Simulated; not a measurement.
## KPH2O4 under strain: Electric field gradients

The cell is a diffraction structure from the COD, relaxed with PBE at fixed cell and then changed (x and y compressed by 1 %).

```
K H P O
1.0
     0.00000    5.21235    3.45000
     5.16780    0.00000    3.45000
     5.16780    5.21235    0.00000
K H P O
2 4 2 8
Cartesian
  5.1678 5.2123 3.3670
  7.7517 7.8185 5.0920
  4.7980 1.9486 2.5456
  5.5376 8.4761 2.5456
  2.2141 5.8699 4.2706
  8.1215 4.5548 4.2706
  0.0000 0.0000 0.0281
  2.5839 2.6062 1.7531
  5.5350 6.4186 5.9736
  9.9684 9.2185 5.9736
  2.9511 6.6123 4.2486
  7.3845 3.8124 4.2486
  6.3935 10.0590 4.2940
  9.1099 5.5781 4.2940
  3.8096 2.9719 2.5690
  6.5260 7.4528 2.5690
```

Atom numbers follow the list; atoms alike are taken as one site, whose name carries the number of the first.

The numbers come from a DFT calculation (PBE, plane waves and PAW, scalar-relativistic, 420 eV cutoff, Γ-centred 4×4×4 k-points, Fermi–Dirac smearing 0.02 eV).

C_Q = eQV_zz/h, which is 24.18 MHz for Q = 1 b and V_zz = 10²¹ V/m²; η = (V_xx − V_yy)/V_zz.

⁴¹K: I = 3/2, Q = 73.40 mb; ²H: I = 1, Q = 2.858 mb; ¹⁷O: I = 5/2, Q = -25.58 mb. Quadrupole moments are those of Pyykkö's year-2017 table.

| site | atoms (order as listed) | first shell | V_zz (10²¹ V/m²) | η | C_Q (MHz) |
| --- | --- | --- | --- | --- | --- |
| K | 1, 2 | 8 O at 2.74–2.90 Å | -0.87 | 0.73 | -1.54 |
| H | 3, 4, 5, 6 | 1 O at 1.05 Å; also 1 O at 1.42 Å | 1.72 | 0.12 | 0.119 |
| P | 7, 8 | 4 O at 1.52–1.58 Å | -3.30 | 0.57 | – |
| O9 | 9, 10, 11, 12 | 1 H at 1.05 Å, 1 P at 1.58 Å, angle 111°; also 2 K at 2.77–2.90 Å | 10.11 | 0.80 | -6.26 |
| O13 | 13, 14, 15, 16 | 1 P at 1.52 Å; also 1 H at 1.42 Å, 2 K at 2.74–2.83 Å | 8.09 | 0.34 | -5.00 |

At H V_zz points along its bond to O (within 2°). At O13 V_zz points along its bond to P (within 8°).

P has no stable isotope with a ground-state quadrupole moment in the table, so no C_Q is given.

At this changed cell the PBE pressure is 5 GPa. The atoms aren't relaxed in the changed cell (largest force 0.5 eV/Å).

Time and hardware: the run behind this (16 atoms in its input) took 16 s on one thread of Intel Xeon 6975P-C (Granite Rapids). The command was `dft run input.yaml --threads 1 --pin off --max-ram 2560MiB --backend cpu --events-out ev --progress --plain --runs-dir out`. The host was shared, and the program was a development build.
